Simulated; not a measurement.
# An added P started as a split pair with a P atom in zincblende AlP, 65 atoms, charge −3

Theory: DFT, PBEsol, PAW, plane waves.

Command:

```sh
dft run in.yaml --threads 8 --pin off --max-ram 118750MiB --runs-dir r --events-out ev --progress --plain --backend cuda --devices 0, --max-vram 170GiB
```

The input less its lattice and atoms (starting moments on atoms near the defect: 2 μB in all):

```yaml
crystal:
  symmetry: { detect: false }
kpoints:
  mp_grid: { grid: [1, 1, 1], shift: [0.25, 0.25, 0.25] }
hamiltonian:
  xc: pbesol
total_charge: -3
magnetization:
  spin_polarized: true
scf:
  occupations: { method: fermi_dirac, width: 0.01 }
relax:
  f_tol: 0.03
  max_steps: 80
  escape_saddle: false
  adjacent_minimum: "off"
output:
  forces: true
  eigenvalues: true
  populations: true
  charged_corrections: { epsilon: 9.8 }
```

Start:

```xyz
65
Lattice="10.9400 0.0000 0.0000 0.0000 10.9400 0.0000 0.0000 0.0000 10.9400" Properties=species:S:1:pos:R:3 pbc="T T T"
Al    0.0456    0.0124    0.0040
Al    0.0007   10.9101    5.4850
Al   10.9164    5.4803   10.9311
Al   10.9187    5.4565    5.4684
Al    5.4395   10.9199   10.9336
Al    5.4771   10.9296    5.4494
Al    5.4380    5.4921   10.9194
Al    5.4592    5.4424    5.4421
Al    2.7334    2.7502    0.0059
Al    2.7295    2.7654    5.4774
Al    2.7580    8.2091   10.9309
Al    2.7164    8.1941    5.4607
Al    8.1517    2.7415    0.0209
Al    8.2150    2.7321    5.4377
Al    8.2235    8.1818    0.0002
Al    8.1836    8.1755    5.4683
Al    2.7563    0.0126    2.7508
Al    2.7208    0.0088    8.2186
Al    2.7188    5.4583    2.7449
Al    2.7142    5.5234    8.1562
Al    8.2350    0.0162    2.7056
Al    8.1757   10.8863    8.1898
Al    8.2042    5.5017    2.7310
Al    8.2057    5.4673    8.2027
Al   10.9137    2.7436    2.7272
Al   10.9021    2.7655    8.1745
Al   10.9261    8.1735    2.7550
Al   10.9295    8.1769    8.1801
Al    5.4381    2.6882    2.7100
Al    5.4460    2.7148    8.1860
Al    5.4606    8.2113    2.7249
Al    5.4872    8.2182    8.2010
P     1.4034    1.3761    1.3630
P     1.3849    1.3766    6.8488
P     1.3355    6.8219    1.3560
P     1.3414    6.8427    6.8668
P     6.8728    1.3354    1.3819
P     6.8099    1.3538    6.8423
P     6.8755    6.7941    1.3997
P     5.9862    5.9876    6.8107
P     4.0779    4.1041    1.3368
P     4.0757    4.1482    6.8780
P     4.0718    9.5755    1.3675
P     4.1452    9.5667    6.8535
P     9.5518    4.1198    1.3628
P     9.5597    4.0677    6.8321
P     9.5799    9.5666    1.3744
P     9.5620    9.6018    6.8366
P     4.1150    1.3870    4.0915
P     4.1059    1.3689    9.5347
P     4.1139    6.8298    4.1439
P     4.1187    6.8330    9.5549
P     9.5671    1.3450    4.0955
P     9.5528    1.3758    9.5941
P     9.5610    6.8805    4.1238
P     9.5513    6.8504    9.5673
P     1.3862    4.0786    4.1426
P     1.3744    4.0987    9.5702
P     1.3740    9.5780    4.0830
P     1.3945    9.5603    9.5408
P     6.8645    4.0945    4.1004
P     6.8266    4.0933    9.5514
P     6.8679    9.5827    4.1245
P     6.8625    9.6015    9.6255
P     7.7033    7.6817    6.8748
```

Steps:

```tsv
step	energy less the first (eV)	largest force component (eV/Å)
start	0.000	30.528
1	-12.960	8.684
2	-15.880	1.954
3	-16.134	0.528
4	-16.155	0.512
5	-16.240	0.076
6	-16.247	0.059
7	-16.249	0.018
```

A structure on the way, about -15.88 eV from the start:

```xyz
65
Lattice="10.9400 0.0000 0.0000 0.0000 10.9400 0.0000 0.0000 0.0000 10.9400" Properties=species:S:1:pos:R:3 pbc="T T T"
Al    0.0118    0.0044   10.9138
Al    0.0558    0.0462    5.4493
Al    0.0098    5.4596    0.0118
Al   10.9238    5.4708    5.4687
Al    5.4526    0.0082    0.0082
Al    5.4789   10.9302    5.4656
Al    5.4550    5.4679   10.9127
Al    5.3216    5.3071    5.2860
Al    2.7314    2.7415   10.9177
Al    2.6800    2.6960    5.4488
Al    2.7166    8.2061    0.0125
Al    2.7397    8.1942    5.4678
Al    8.1896    2.7118    0.0217
Al    8.1943    2.7337    5.4574
Al    8.2102    8.1973   10.9187
Al    8.3470    8.3625    5.2734
Al    2.7338    0.0118    2.7447
Al    2.7417   10.9257    8.2156
Al    2.7196    5.4607    2.7312
Al    2.7430    5.4823    8.1972
Al    8.2275    0.0142    2.7072
Al    8.1938   10.9016    8.2043
Al    8.2082    5.4790    2.7150
Al    8.1558    5.4852    8.2046
Al   10.9317    2.7326    2.7314
Al   10.9106    2.7504    8.2072
Al    0.0143    8.2075    2.7220
Al   10.9005    8.1937    8.1977
Al    5.4549    2.7112    2.7200
Al    5.4574    2.7473    8.2007
Al    5.4667    8.2148    2.7113
Al    5.5041    8.1695    8.1994
P     1.3761    1.3730    1.3593
P     1.3724    1.3698    6.8765
P     1.3639    6.8322    1.3787
P     1.3574    6.8417    6.8522
P     6.8351    1.3575    1.3838
P     6.8320    1.3666    6.8494
P     6.8402    6.8329    1.3585
P     6.0591    6.0511    7.1246
P     4.0961    4.0997    1.3576
P     3.9933    4.0163    6.8204
P     4.0832    9.5866    1.3724
P     4.1316    9.5520    6.8459
P     9.5752    4.0976    1.3721
P     9.5443    4.1175    6.8405
P     9.5870    9.5729    1.3537
P     9.6665    9.6792    6.8081
P     4.1092    1.3656    4.1079
P     4.1073    1.3726    9.5677
P     4.0828    6.8556    4.0577
P     4.0807    6.8685    9.6106
P     9.5752    1.3755    4.1006
P     9.5603    1.3661    9.5730
P     9.6137    6.8396    4.0568
P     9.5833    6.7972    9.6065
P     1.3552    4.1054    4.1063
P     1.3685    4.1115    9.5648
P     1.3872    9.5725    4.1022
P     1.3647    9.5579    9.5601
P     6.8617    4.0735    4.0460
P     6.8534    4.0683    9.6155
P     6.8334    9.6247    4.0429
P     6.8084    9.5887    9.6196
P     7.5932    7.5832    7.0878
```

End:

```
Al P
1.0
    10.94000    0.00000    0.00000
     0.00000   10.94000    0.00000
     0.00000    0.00000   10.94000
Al P
32 33
Direct
  0.99920 0.99935 0.99611
  0.00568 0.00582 0.49834
  0.00052 0.49826 0.00314
  0.99828 0.50009 0.50002
  0.49811 0.00067 0.00315
  0.49993 0.99840 0.50001
  0.49753 0.49766 0.99645
  0.47694 0.47708 0.48198
  0.25015 0.25027 0.99755
  0.24467 0.24481 0.49770
  0.24587 0.75050 0.00140
  0.25096 0.75046 0.49993
  0.75036 0.24602 0.00139
  0.75029 0.25111 0.49998
  0.75101 0.75118 0.99869
  0.77200 0.77217 0.47292
  0.25110 0.99871 0.24930
  0.25265 0.99596 0.75071
  0.25020 0.49782 0.24952
  0.25222 0.49977 0.75066
  0.75254 0.00193 0.24707
  0.74895 0.99332 0.74829
  0.75057 0.49949 0.24633
  0.74747 0.50284 0.75145
  0.99856 0.25124 0.24932
  0.99584 0.25278 0.75071
  0.00177 0.75272 0.24704
  0.99318 0.74907 0.74829
  0.49765 0.25035 0.24953
  0.49965 0.25234 0.75062
  0.49936 0.75068 0.24632
  0.50268 0.74765 0.75145
  0.12469 0.12486 0.12440
  0.12538 0.12551 0.62957
  0.12538 0.62467 0.12715
  0.12459 0.62531 0.62555
  0.62450 0.12555 0.12715
  0.62516 0.12468 0.62555
  0.62432 0.62444 0.12282
  0.55603 0.55619 0.65877
  0.37419 0.37435 0.12461
  0.36306 0.36319 0.62532
  0.37311 0.87473 0.12475
  0.37806 0.87217 0.62555
  0.87460 0.37323 0.12475
  0.87203 0.37824 0.62556
  0.87627 0.87645 0.12359
  0.88487 0.88500 0.62050
  0.37484 0.12408 0.37543
  0.37574 0.12465 0.87529
  0.37297 0.62757 0.37062
  0.37064 0.62846 0.87996
  0.87589 0.12674 0.37538
  0.87277 0.12348 0.87316
  0.88099 0.62310 0.36722
  0.87658 0.62170 0.88071
  0.12395 0.37499 0.37541
  0.12451 0.37587 0.87531
  0.12658 0.87606 0.37534
  0.12333 0.87291 0.87317
  0.62742 0.37310 0.37062
  0.62830 0.37078 0.87995
  0.62294 0.88112 0.36720
  0.62153 0.87674 0.88068
  0.69707 0.69726 0.64998
```

Self-consistency was reached.

Time: 6.7 s of wall time on one NVIDIA GB200 with 8 processor threads, on a host shared with other runs; peak host memory 1.8 GiB.

**Question.** How much energy did the relaxation gain, and which atom moved most?

**Answer.** 16.25 eV in 7 steps, from a start with small random displacements (neighbours that lie too close to an added atom are first pushed off); atom 16 (Al) moved 0.48 Å, the median atom 0.05 Å (drift of the whole cell removed).

The moment started at 2 μB and ended at 0.0 μB; no other spin state is shown. The program warned that the state may not be the lowest. The one k point has no symmetry partners, which can distort the end along one axis.
